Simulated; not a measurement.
Computed with DFT PBE, scalar-relativistic, plane waves, PAW. Settings: cutoff 420 eV, Γ-centred meshes spaced at most about 0.3 Å⁻¹, and about 0.25 Å⁻¹ or finer for metals (2π included), Gaussian smearing. No spin polarisation.

Each guess is relaxed in cell and atoms at zero pressure, on a coarse mesh first where it starts far from rest and then on a converged one. The steps can't lower the symmetry of the start, but it can rise. Energies are static (0 K, no zero-point motion).

Two unrelaxed guesses for NbIn2Se3:

A.

```
CELL_PARAMETERS angstrom
4.92783 0.00000 0.00000
0.00000 4.92783 0.00000
0.00000 0.00000 7.66260
ATOMIC_POSITIONS crystal
Nb 0.50000 0.50000 0.50000
In 0.50000 0.00000 0.50000
In 0.00000 0.50000 0.50000
Se 0.50000 0.50000 0.00000
Se 0.50000 0.50000 0.76698
Se 0.50000 0.50000 0.23302
```

B.

```
CELL_PARAMETERS angstrom
5.66775 0.00000 0.00000
-2.83388 4.90842 0.00000
0.00000 0.00000 6.43509
ATOMIC_POSITIONS crystal
Nb 0.00000 0.00000 0.00000
In 0.00000 0.00000 0.31667
In 0.00000 0.00000 0.68333
Se 0.50000 0.00000 0.00000
Se 0.00000 0.50000 0.00000
Se 0.50000 0.50000 0.00000
```

**Question.** Do they relax into the same structure? If not, which is lower?

**Answer.** No. A ends lower, by 182 meV/atom. A: P4/mmm at 31.0 Å³/atom → P4/mmm at 50.6 Å³/atom; B: P6/mmm at 29.8 Å³/atom → P6/mmm at 38.6 Å³/atom. Counting Se atoms around In and Nb (those within 1.25 times the shortest such distance or 1.15 times the sum of covalent radii; the shortest distance is added where it is long for a bond), the end of A has Nb 2, In 4 from 3.7 Å and the end of B has Nb 6, In 6 from 4.0 Å. The end of A holds Se–Se units of three or more atoms (shortest 2.47 Å); in the end of B the shortest Se–Se distance is 2.77 Å, near bonding range too. End of A. Conventional cell: a = 5.587 Å, c = 9.732 Å. Around Nb lie 2 Se at 2.40 Å and 4 In at 2.79 Å; around In lie 2 Nb at 2.79 Å; Se on a site of symmetry 4/mmm has 2 Se at 2.47 Å; 1 more site not described. End of B. Conventional cell: a = 5.542 Å, c = 8.699 Å. Nb is surrounded by 6 Se at 2.77 Å and 2 In at 2.85 Å; In has 1 Nb at 2.85 Å and 1 In at 3.00 Å; Se is surrounded by 4 Se at 2.77 Å and 2 Nb at 2.77 Å.

Ends held by symmetry can be saddle points. Neither end is the lowest form computed: that has space group P-3m1 (No. 164) and lies 0.68 eV/atom below the better end. Even the lowest of the cells shown lies +0.20 eV/atom against the elements. In P4/mmm, P6/mmm an odd number of electrons in the primitive cell allows no gap without spin; a larger cell or a magnetic state could open one. A magnetic state wasn't ruled out in cells without spin, among them P4/mmm, P6/mmm. Some candidate types were left out of the draw beforehand, so a known form may be missing.
